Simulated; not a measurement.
# In (simple hexagonal type): a single-point run

The task is a single-point run on In (simple hexagonal type).

Program: an electronic-structure code. Level of theory: DFT, PBE, PAW with the program's default frozen-core files, scalar-relativistic. These are calculated values, not measurements.

### Step 1. The system as given

It takes space group P6/mmm (No. 191, hexagonal). The conventional cell has a = 2.492 Å, b = 2.492 Å, c = 2.387 Å, α = 90.00°, β = 90.00°, γ = 120.00°. Around In (site symmetry 6/mmm) lie 8 In at 2.39 to 2.49 Å.

Coordinates:

```xyz
1
Lattice="2.4917 0.0000 0.0000 -1.2459 2.1579 0.0000 0.0000 0.0000 2.3875" Properties=species:S:1:pos:R:3 pbc="T T T"
In    0.0000    0.0000    0.0000
```

### Step 2. Input and run

input.yaml reads:

```yaml
crystal:
  lattice:
    - [2.4917456791, 0.0, 0.0]
    - [-1.2458728395, 2.1579150579, 0.0]
    - [0.0, 0.0, 2.3874569575]
  atoms:
    - { symbol: In, position: [0.0, 0.0, 0.0], spin: 2.0 }
kpoints:
  mp_grid: { grid: [15, 15, 14] }
scf:
  occupations: { method: fermi_dirac, width: 0.1 }
  max_iter: 60
hamiltonian:
  xc: pbe
  pseudopotentials: { kind: paw }
output:
  forces: true
  stress: true
  eigenvalues: true
  populations: true
```

On the command line:

```bash
$ dft run input.yaml --threads 1 --pin off --max-ram 2048MiB --backend cpu --events-out ev --progress --plain --runs-dir out
```

Output:

```text
Error: inconsistent input (magnetization.spin_polarized): false but per-atom `spin:`, `per_species`, `initial_magnetization`, `magnetic_field`, or `spin_locking` is set
```

It took 0.02 s on 1 thread of Intel Xeon Platinum 8488C (Sapphire Rapids), shared host; peak memory 0.041 GiB.

### Step 3. Diagnosis

Nothing was computed: the input was turned down at the start. The line that matters: «inconsistent input (magnetization.spin_polarized): false but per-atom `spin:`, `per_species`, `initial_magnetization`, `magnetic_field`, or `spin_locking` is set»

Moments need two spin channels, and the input asks for one.

Remedy: make the spin settings agree.

### Step 4. Second try

Besides the cure, the input differs in scf.max_iter.

input.yaml: that of step 2 with these lines changed.

```diff
@@ -6,3 +6,3 @@
   atoms:
-    - { symbol: In, position: [0.0, 0.0, 0.0], spin: 2.0 }
+    - { symbol: In, position: [0.0, 0.0, 0.0] }
 kpoints:
@@ -11,3 +11,2 @@
   occupations: { method: fermi_dirac, width: 0.1 }
-  max_iter: 60
 hamiltonian:
```

On the command line:

```bash
$ dft run input.yaml --threads 1 --pin off --max-ram 2048MiB --backend cpu --events-out ev --progress --plain --runs-dir out
```

From the output:

```text
[...]
Basis set: ecut = 420 eV, 253 PW (Γ), exchange–correlation on 36×36×32 points (8 copies of the dense FFT grid, shifted against one another)
[...]
k-points: 216 of 3150
[...]
SCF iter   1: F=—  HF=-5593.261947 eV  |F-HF|=—  |Δ(HF+E_count)|=         —  Δρ=8.35e-3  dr2=6.71e-3  ethr=1.77e-3  ⟨swp⟩=6.1  Hψ=16255  notcnv=0
preconditioner: auto → none  [metal: Δε(μ)=0.038 eV  Ē_g=25.931 eV  σ=0.100 eV  W_gap=0.09  n_scr=2 (ndim 8)  ℏωp=37.4 eV  f_vac=0.000  D(μ)=0.29/eV (n_scr^D=0)  sad-step TF]
SCF iter   2: F=—  HF=-5593.259967 eV  |F-HF|=—  |Δ(HF+E_count)|=   1.98e-3  Δρ=4.02e-3  dr2=1.66e-3  ethr=5.16e-5  ⟨swp⟩=1.9  Hψ=4823  notcnv=0
[...]
SCF iter   5: F=—  HF=-5593.259492 eV  |F-HF|=—  |Δ(HF+E_count)|=   1.63e-6  Δρ=4.56e-5  dr2=1.66e-7  ethr=5.33e-9  ⟨swp⟩=2.1  Hψ=3132  notcnv=0
SCF iter   6: F=-5593.259492 eV  HF=-5593.259492 eV  |F-HF|=7.92e-10  |Δ(HF+E_count)|=   6.44e-8  Δρ=3.29e-6  dr2=9.57e-10  ethr=7.69e-10  ⟨swp⟩=6.8  Hψ=11799  notcnv=0
[...]
SCF converged after 6 iterations
Free energy (F): -5593.259492 eV
[...]
E sigma→0 (E₀):  -5593.254717 eV
[...]
Fermi energy:    24.961958 eV
[...]
  P = ⅓ Tr σ = 207.8315 GPa (2078.315 kbar)
[...]
```

Wall time 1.9 s (1 thread of Intel Xeon Platinum 8488C (Sapphire Rapids), shared host); peak memory 0.36 GiB.

### Step 5. Outcome

| quantity | value |
| --- | --- |
| first try | refused |
| cause | moments without spin polarisation |
| second try | converged, 6 SCF cycles |
| energy (zero set by the potentials) | -5593.2595 eV |
| pressure | 207.83 GPa |
| gap on the mesh | none (metal on this mesh) |
| largest force | 0.000 eV/Å |

What this shows: The second try converges in 6 SCF cycles. The structure is not at rest: the sound run finds 208 GPa, so these are no properties of the relaxed crystal. 
